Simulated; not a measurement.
An input:

```yaml
crystal:
  lattice:
    - [-1.6312133759, 1.6312133759, 1.6312133759]
    - [1.6312133759, -1.6312133759, 1.6312133759]
    - [1.6312133759, 1.6312133759, -1.6312133759]
  atoms:
    - { symbol: W, position: [0.0, 0.0, 0.0] }
hamiltonian:
  xc: blyp
  pseudopotentials:
    kind: paw
    paw:
      W: "pseudopotentials/W.paw"
basis:
  ecutwfc: 420
  fft_grid_basis: typed
kpoints:
  mp_grid: { grid: [22, 22, 22], shift: [0, 0, 0] }
magnetization:
  spin_polarized: false
scf:
  occupations: { method: fermi_dirac, width: 0.1 }
output:
  stress: true
```

Terminal output

```
Engine: dft, x86_64-unknown-linux-gnu
Pseudopotentials: kind: paw
Pseudopotential: W, paw, valence charge 14, recommended cutoff 420 eV (normal) 
Functional definition: BLYP
  parameter beta = 0.0042
  parameter a = 0.04918
  parameter b = 0.132
  parameter c = 0.2533
  parameter d = 0.349
  exchange = b88_x(beta = beta)
  correlation = lyp_c(a = a, b = b, c = c, d = d)
Crystal: 1 atoms, lattice volume = 17.362 Å³
Basis set: ecut = 420 eV, 321 PW (Γ), exchange–correlation on 40×40×40 points (8 copies of the dense FFT grid, shifted against one another)
Bands: 11, of which v1, the nominal top of the filled ones, is band 7 counted from 1 (6 counted from 0)
Symmetry: 48 space group operations
Space group: Im-3m (ITA 229), of the structure as read, at distance tolerance 2.6e-5 Å
k-points: 328 of 10648
Non-local potential: W, projectors of the file, l = 0: 3, l = 1: 2, l = 2: 2, l = 3: 1
PAW form: soft (Blöchl's): semilocal exchange-correlation on the pseudo side does not see the compensation charge
PAW frozen core: W, regenerated for the run's functional, and the local potential with it (the file was generated under x = pbe(κ = 0.804, μ = 0.2195149727645171), c = pbe(β = 0.06672455060314922))
PAW one-centre angular grid: W, 590 points (default); XC on 64 Gauss nodes
Initial density: superposition of atomic densities (neutral atoms: chi_scale 0, normalization atom), corrected by the library's trained network
Initial wavefunctions: pseudopotential atomic-orbital guess
Functional: x = b88, c = lyp
SCF iter   1: F=—  HF=-10408.912668 eV  |F-HF|=—  |Δ(HF+E_count)|=         —  Δρ=1.01e-2  dr2=1.90e-2  ethr=1.77e-3  ⟨swp⟩=5.0  Hψ=18975  notcnv=0
SCF iter   2: F=—  HF=-10408.906377 eV  |F-HF|=—  |Δ(HF+E_count)|=   6.29e-3  Δρ=3.23e-3  dr2=1.03e-3  ethr=1.36e-4  ⟨swp⟩=2.2  Hψ=7275  notcnv=0
SCF iter   3: F=—  HF=-10408.906392 eV  |F-HF|=—  |Δ(HF+E_count)|=   1.51e-5  Δρ=1.03e-3  dr2=7.38e-5  ethr=7.35e-6  ⟨swp⟩=1.8  Hψ=4065  notcnv=0
SCF iter   4: F=—  HF=-10408.906418 eV  |F-HF|=—  |Δ(HF+E_count)|=   2.60e-5  Δρ=8.09e-5  dr2=3.45e-7  ethr=5.27e-7  ⟨swp⟩=2.2  Hψ=5913  notcnv=0
iter 5 did not close the SCF: its close was put off for the readings that it lacked (scf_convergence_deferred on its scf_iter line)
SCF iter   5: F=-10408.906419 eV  HF=-10408.906419 eV  |F-HF|=2.19e-8  |Δ(HF+E_count)|=   3.06e-7  Δρ=1.46e-5  dr2=2.62e-8  ethr=2.47e-9  ⟨swp⟩=2.0  Hψ=5683  notcnv=0
SCF iter   6: F=-10408.906419 eV  HF=-10408.906419 eV  |F-HF|=1.36e-10  |Δ(HF+E_count)|=   1.20e-8  Δρ=1.64e-6  dr2=2.63e-10  ethr=1.87e-10  ⟨swp⟩=2.0  Hψ=12505  notcnv=0
SCF 1 converged in 6 iterations: F = -10408.906419 eV  dr2 = 2.63e-10
SCF converged after 6 iterations
Free energy (F): -10408.906419 eV
Harris-Foulkes:  -10408.906419 eV  (|F-HF|=1.36e-10)
Internal energy: -10408.888011 eV  (E = F + TS)
E sigma→0 (E₀):  -10408.897215 eV
Entropy (-TS):   -0.018407 eV (-18.407 meV/atom)
Fermi energy:    20.866415 eV
--- Per-component energies (eV) ---
  E_band       = -104.653484
  E_kinetic    = 447.037187
  E_local      = -664.644194  (includes V_loc(G=0)·N_el)
  E_nonlocal   = 0.307532
  E_hartree    = 234.617644
  E_xc         = -261.873353
  E_vxc        = -232.291128  (∫ρ·V_xc dr)
  E_paw        = -8590.369488  (= ΣΔE_a)
  E_vpaw       = -124.298540  (= ΣTr[D̂ρ^β])
  E_aug_tail   = -0.000056  (compensation charges beyond the density's cutoff)
  E_ewald      = -1574.153290
  E_core_change = 0.190007  (= ΣΔE_core)
  E_smearing   = -0.018407  (= −TS)
  E_closure    = 0.000000  (closes the sum)
  Σ components = -10408.906419   (vs F -10408.906419, Δ=0.00e0)
--- Stress (GPa, compression-positive) ---
       -9.909231      -0.000000      -0.000000
       -0.000000      -9.909231       0.000000
       -0.000000      -0.000000      -9.909231
  P = ⅓ Tr σ = -9.9092 GPa (-99.092 kbar)
```

The BLYP equation of state behind this took 6 s (wall time) on 2 threads (processor not recorded). The program was a development build.
